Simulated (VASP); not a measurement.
# BP (P6_3mc) in VASP: single point with HSE06

Aim: the single point of BP with HSE06.

Everything below comes from runs of VASP 6.6.1. Logs are shortened: lines on timing, memory, paths and dates and some standing lists are left out, and cuts for length are marked.

**1. Starting point**

It takes space group P6_3mc (No. 186, hexagonal). Conventional cell: a = 3.191 Å, b = 3.191 Å, c = 5.295 Å, α = 90.00°, β = 90.00°, γ = 120.00°. B (site symmetry 3m) has 4 P at 1.96 to 1.98 Å as nearest neighbours. P (site symmetry 3m) is surrounded by 4 B at 1.96 to 1.98 Å.

The cell was built by a generator and needn't be a form met in nature.

**2. Single point, HSE06**

The input, POSCAR:

```
BP
1.0
    3.1908130352      0.0000000000      0.0000000000
   -1.5954065176      2.7633251472      0.0000000000
    0.0000000000      0.0000000000      5.2953715670
B P
2 2
Direct
    0.3333333333      0.6666666667      0.0004301683
    0.6666666667      0.3333333333      0.5004301683
    0.3333333333      0.6666666667      0.3745698317
    0.6666666667      0.3333333333      0.8745698317
```

The input, INCAR.step1:

```
  PREC = Accurate
  ENCUT = 520
  EDIFF = 1E-5
  ISMEAR = 0
  SIGMA = 0.01
  LREAL = False
  LASPH = True
  NELM = 100
  ALGO = Normal
  ISIF = 2
  LWAVE = True
  NBANDS = 16
  GGA = PE
```

The input, INCAR.step2:

```
  PREC = Accurate
  ENCUT = 520
  EDIFF = 1E-6
  ISMEAR = 0
  SIGMA = 0.01
  LREAL = False
  LASPH = True
  NELM = 100
  ALGO = Normal
  ISIF = 2
  LWAVE = False
  LCHARG = True
  GGA = PE
  LHFCALC = True
  HFSCREEN = 0.2079
  PRECFOCK = Normal
  LELF = True
  LVHAR = True
  NBANDS = 16
  ISTART = 1
```

The input, KPOINTS:

```
regular mesh
0
Gamma
  6 6 4
```

Potentials or basis: VASP PAW PBE potentials, release 64 (B, P).

Launch:

```sh
$ cat potpaw_PBE.64/B/POTCAR potpaw_PBE.64/P/POTCAR > POTCAR
$ cp INCAR.step1 INCAR
$ mpirun -np 1 vasp_std > vasp.out
$ cp INCAR.step2 INCAR
$ mpirun -np 1 vasp_std > vasp.out
```

OUTCAR:

```text
PREC = Accurate
   ENCUT = 520
   EDIFF = 1E-6
   ISMEAR = 0
   LREAL = False
   LASPH = True
   NELM = 100
   ISIF = 2
   GGA = PE
   LHFCALC = True
   HFSCREEN = 0.2079
   PRECFOCK = Normal
   ISTART = 1

 ion  position               nearest neighbor table
   1  0.333  0.667  0.000-   4 1.96   4 1.96   4 1.96   3 1.98
   2  0.667  0.333  0.500-   3 1.96   3 1.96   3 1.96   4 1.98
   3  0.333  0.667  0.375-   2 1.96   2 1.96   2 1.96   1 1.98
   4  0.667  0.333  0.875-   1 1.96   1 1.96   1 1.96   2 1.98

  LATTYP: Found a hexagonal cell.
 ALAT       =     3.1908130352
 C/A-ratio  =     1.6595681128

  Lattice vectors:

 A1 = (   3.1908130352,   0.0000000000,   0.0000000000)
 A2 = (  -1.5954065176,   2.7633251472,   0.0000000000)
 A3 = (   0.0000000000,   0.0000000000,   5.2953715670)

Analysis of symmetry for initial positions (statically):
=====================================================================
 Subroutine PRICEL returns:
 Original cell was already a primitive cell.

 Routine SETGRP: Setting up the symmetry group for a
 hexagonal supercell.

 Subroutine GETGRP returns: Found 12 space group operations
 (whereof  6 operations were pure point group operations)
 out of a pool of 24 trial point group operations.

The static configuration has the point symmetry C_3v.
 The point group associated with its full space group is C_6v.

Analysis of symmetry for dynamics (positions and initial velocities):
=====================================================================
 Subroutine PRICEL returns:
 Original cell was already a primitive cell.

 Routine SETGRP: Setting up the symmetry group for a
 hexagonal supercell.

 Subroutine GETGRP returns: Found 12 space group operations
 (whereof  6 operations were pure point group operations)
 out of a pool of 24 trial point group operations.

The dynamic configuration has the point symmetry C_3v.
 The point group associated with its full space group is C_6v.

 Subroutine INISYM returns: Found 12 space group operations
 (whereof  6 operations are pure point group operations),
 and found     1 'primitive' translations

----------------------------------------------------------------------------------------

                                     Primitive cell

  volume of cell :      46.6906

  direct lattice vectors                    reciprocal lattice vectors
     3.190813035  0.000000000  0.000000000     0.313399748  0.180941429  0.000000000
    -1.595406518  2.763325147  0.000000000     0.000000000  0.361882857  0.000000000
     0.000000000  0.000000000  5.295371567     0.000000000  0.000000000  0.188844161

  length of vectors
     3.190813035  3.190813035  5.295371567     0.361882857  0.361882857  0.188844161

  position of ions in fractional coordinates (direct lattice)
     0.333333333  0.666666667  0.000430168
     0.666666667  0.333333333  0.500430168
     0.333333333  0.666666667  0.374569832
     0.666666667  0.333333333  0.874569832

  ion indices of the primitive-cell ions
   primitive index   ion index
                 1           1
                 2           2
                 3           3
                 4           4

----------------------------------------------------------------------------------------

 KPOINTS: regular mesh

Automatic generation of k-mesh.
 Grid dimensions read from file:
 generate k-points for:    6    6    4

 Generating k-lattice:

  Cartesian coordinates                     Fractional coordinates (reciprocal lattice)
     0.052233291  0.030156905  0.000000000     0.166666667 -0.000000000  0.000000000
     0.000000000  0.060313810  0.000000000     0.000000000  0.166666667  0.000000000
     0.000000000  0.000000000  0.047211040     0.000000000  0.000000000  0.250000000

  Length of vectors
     0.060313810  0.060313810  0.047211040

  Shift w.r.t. Gamma in fractional coordinates (k-lattice)
     0.000000000  0.000000000  0.000000000

 Subroutine IBZKPT returns following result:
 ===========================================

 Found     21 irreducible k-points:

 Following reciprocal coordinates:
            Coordinates               Weight
  0.000000  0.000000  0.000000      1.000000
  0.166667  0.000000  0.000000      6.000000
  0.333333  0.000000  0.000000      6.000000
  0.500000  0.000000  0.000000      3.000000
  0.166667  0.166667  0.000000      6.000000
  0.333333  0.166667  0.000000     12.000000
[... 13 lines left out ...]
  0.333333  0.166667  0.500000     12.000000
  0.333333  0.333333  0.500000      2.000000
   k-points           NKPTS =     21   k-points in BZ     NKDIM =    144   number of bands    NBANDS=     16
   number of dos      NEDOS =    301   number of ions     NIONS =      4
   total plane-waves  NPLWV =  23040
   dimension x,y,z NGX =    24 NGY =   24 NGZ =   40
   dimension x,y,z NGXF=    48 NGYF=   48 NGZF=   80
   ions per type =               2   2
   NGX,Y,Z   is equivalent  to a cutoff of  12.50, 12.50, 12.56 a.u.
   NGXF,Y,Z  is equivalent  to a cutoff of  25.01, 25.01, 25.12 a.u.
 SYSTEM =  unknown system
   PREC   = accura    normal or accurate (medium, high low for compatibility)
   ISTART =      1    job   : 0-new  1-cont  2-samecut
   ICHARG =      0    charge: 1-file 2-atom 10-const
   ISPIN  =      1    spin polarized calculation?
   LNONCOLLINEAR =      F non collinear calculations
   LSORBIT =      F    spin-orbit coupling
   LASPH  =      T    aspherical Exc in radial PAW
   ENCUT  =  520.0 eV  38.22 Ry    6.18 a.u.   5.93  5.93  9.85*2*pi/ulx,y,z
   NELM   =    100;   NELMIN=  2; NELMDL=  0     # of ELM steps
   EDIFF  = 0.1E-05   stopping-criterion for ELM
   LREAL  =      F    real-space projection
   EDIFFG = 0.1E-04   stopping-criterion for IOM
   NSW    =      0    number of steps for IOM
   IBRION =     -1    ionic relax: 0-MD 1-quasi-New 2-CG
   NFREE  =      0    steps in history (QN), initial steepest desc. (CG)
   ISIF   =      2    stress and relaxation
   ISYM   =      3    0-nonsym 1-usesym 2-fastsym
   POTIM  = 0.5000    time-step for ionic-motion
   TEBEG  =    0.0;   TEEND  =   0.0 temperature during run
   PSTRESS=    0.0 pullay stress
   NELECT =      16.0000    total number of electrons
   NUPDOWN=      -1.0000    fix difference up-down
   EMIN   =  10.00;   EMAX   =-10.00  energy-range for DOS
   EFERMI =   0.00;   METHOD = LEGACY
   ISMEAR =     0;   SIGMA  =   0.01  broadening in eV -4-tet -1-fermi 0-gaus
   EFERMI_NEDOS =   21; number of points for ismear=-14 and -15
   IALGO  =     38    algorithm
   IMIX   =      1    mixing-type and parameters
     AMIX     =   0.40;   BMIX     =  1.00
     AMIX_MAG =   1.60;   BMIX_MAG =  1.00
  volume/ion in A,a.u.               =      11.67        78.77
  Fermi-wavevector in a.u.,A,eV,Ry     =   1.145614  2.164896 17.856707  1.312431
  Thomas-Fermi vector in A             =   2.282301
   LORBIT       =      0    0 simple, 1 ext, 2 COOP (PROOUT), +10 PAW based schemes
   GGA     = PE    functional components
   LHFCALC =     T    Hartree Fock is set to
   PRECFOCK=normal    Normal, Fast or Accurate (Low or Medium for compatibility)
   ENCUT4O =  -1.0   cutoff for four orbital integrals eV
   NKREDX  =     1    reduce k-point grid by
   NKREDY  =     1    reduce k-point grid by
   NKREDZ  =     1    reduce k-point grid by
   AEXX    =    0.2500 exact exchange contribution
   HFSCREEN=    0.2079 screening length (either q_TF or 0.3 A-1)
   HFSCREENC=   0.2079 screening length for correlation (either q_TF or 0.3 A-1)
   ENCUTFOCK=  -1.0 apply spherical cutoff to Coloumb kernel
   IVDW    =     0    specifies the selected vdW correction
   LEPSILON=     F    determine dielectric tensor
   LRPA    =     F    only Hartree local field effects (RPA)
 non-spin polarized calculation
 Gauss-broadening in eV      SIGMA  =   0.01
  energy-cutoff  :      520.00
  volume of cell :       46.69
 maximum number of plane-waves:      1278
 NGX is ok and might be reduce to    24
  NGX = 18; NGY = 18; NGZ = 30

 number of electron      16.0000001 magnetization

 Free energy of the ion-electron system (eV)
  ---------------------------------------------------
  ext. energy  EPLUGINS =         0.00000000
  ---------------------------------------------------
  free energy    TOTEN  =       -29.61155312 eV

  energy without entropy =      -29.61155312  energy(sigma->0) =      -29.61155312

 E-fermi :   7.4896     XC(G=0):  -9.0055

 val. band max:        7.3538449024   @ k =   0.0000   0.0000   0.0000
 cond. band min:       9.0513761452   @ k =   0.3333   0.3333   0.0000
 fundamental gap:      1.6975312428
 Fermi energy:         7.4895648761

 k-point     1 :       0.0000    0.0000    0.0000
  band No.  band energies     occupation
      1     -10.0997      2.00000
      2      -6.5447      2.00000
      3      -3.0022      2.00000
      4       5.0262      2.00000
      5       5.0262      2.00000
      6       6.8885      2.00000
[... 8 lines left out ...]
     15      16.4464      0.00000
     16      17.7632      0.00000

 k-point     2 :       0.1667    0.0000    0.0000
  band No.  band energies     occupation
      1      -9.6086      2.00000
      2      -6.0862      2.00000
      3      -2.5917      2.00000
      4       2.5547      2.00000
      5       4.1658      2.00000
      6       5.1995      2.00000
[... 8 lines left out ...]
     15      15.8266      0.00000
     16      17.4016      0.00000

 k-point     3 :       0.3333    0.0000    0.0000
  band No.  band energies     occupation
      1      -8.1917      2.00000
      2      -4.9062      2.00000
      3      -2.0301      2.00000
      4      -0.3289      2.00000
      5       1.6818      2.00000
      6       3.0134      2.00000
[... 8 lines left out ...]
     15      18.5275      0.00000
     16      18.7002      0.00000
[... 305 lines left out ...]
 k-point    20 :       0.3333    0.1667    0.5000
  band No.  band energies     occupation
      1      -5.8890      2.00000
      2      -5.8890      2.00000
      3      -1.8445      2.00000
      4      -1.8445      2.00000
      5       1.8643      2.00000
      6       1.8643      2.00000
[... 8 lines left out ...]
     15      18.2833      0.00000
     16      18.2833      0.00000

 k-point    21 :       0.3333    0.3333    0.5000
  band No.  band energies     occupation
      1      -4.9599      2.00000
      2      -4.9599      2.00000
      3      -2.3497      2.00000
      4      -2.3497      2.00000
      5       0.2842      2.00000
      6       0.2842      2.00000
[... 8 lines left out ...]
     15      18.0366      0.00000
     16      18.0366      0.00000

------------------------ aborting loop because EDIFF is reached ----------------------------------------

  FORCE on cell =-STRESS in cart. coord.  units (eV):
  Direction    XX          YY          ZZ          XY          YZ          ZX
  --------------------------------------------------------------------------------------
  -------------------------------------------------------------------------------------
  Total       -0.4954267     -0.4954267     -0.7026260      0.0000000      0.0000000      0.0000000
  in kB      -17.0004420    -17.0004420    -24.1104332      0.0000000      0.0000000      0.0000000
  external PRESSURE =     -19.3704391 kB  Pullay stress =       0.0000000 kB

 VOLUME and BASIS-vectors are now :
 -----------------------------------------------------------------------------
  energy-cutoff  :      520.00
  volume of cell :       46.69
      direct lattice vectors                 reciprocal lattice vectors
     3.190813035  0.000000000  0.000000000     0.313399748  0.180941429  0.000000000
    -1.595406518  2.763325147  0.000000000     0.000000000  0.361882857  0.000000000
     0.000000000  0.000000000  5.295371567     0.000000000  0.000000000  0.188844161

 POSITION                                       TOTAL-FORCE (eV/Angst)
 -----------------------------------------------------------------------------------
     -0.00000      1.84222      0.00228         0.000000      0.000000     -0.028191
      1.59541      0.92111      2.64996        -0.000000     -0.000000     -0.028191
     -0.00000      1.84222      1.98349        -0.000000      0.000000      0.028191
      1.59541      0.92111      4.63117         0.000000     -0.000000      0.028191
 -----------------------------------------------------------------------------------
    total drift:                                0.000000      0.000000     -0.000071

  FREE ENERGIE OF THE ION-ELECTRON SYSTEM (eV)
  ---------------------------------------------------
  free  energy   TOTEN  =       -29.6115531228 eV

  energy  without entropy=      -29.6115531228  energy(sigma->0) =      -29.61155312
```

It took 18 min on 1 thread of Intel Xeon Platinum 8488C (Sapphire Rapids), shared host; peak memory 0.27 GiB.

Results:

- Free energy: -29.6116 eV
- Pressure: -1.9 GPa
- Largest force: 0.028 eV/Å
- Band gap on the k mesh: 1.70 eV, indirect (least direct gap 3.62 eV)

Forces on the atoms (eV/Å):
```
B    0.000  0.000 -0.028
B    0.000  0.000 -0.028
P    0.000  0.000  0.028
P    0.000  0.000  0.028
```

Caveat: the PAW data sets were made with another functional, which shifts forces and pressure a little. A k mesh can miss the band edges.
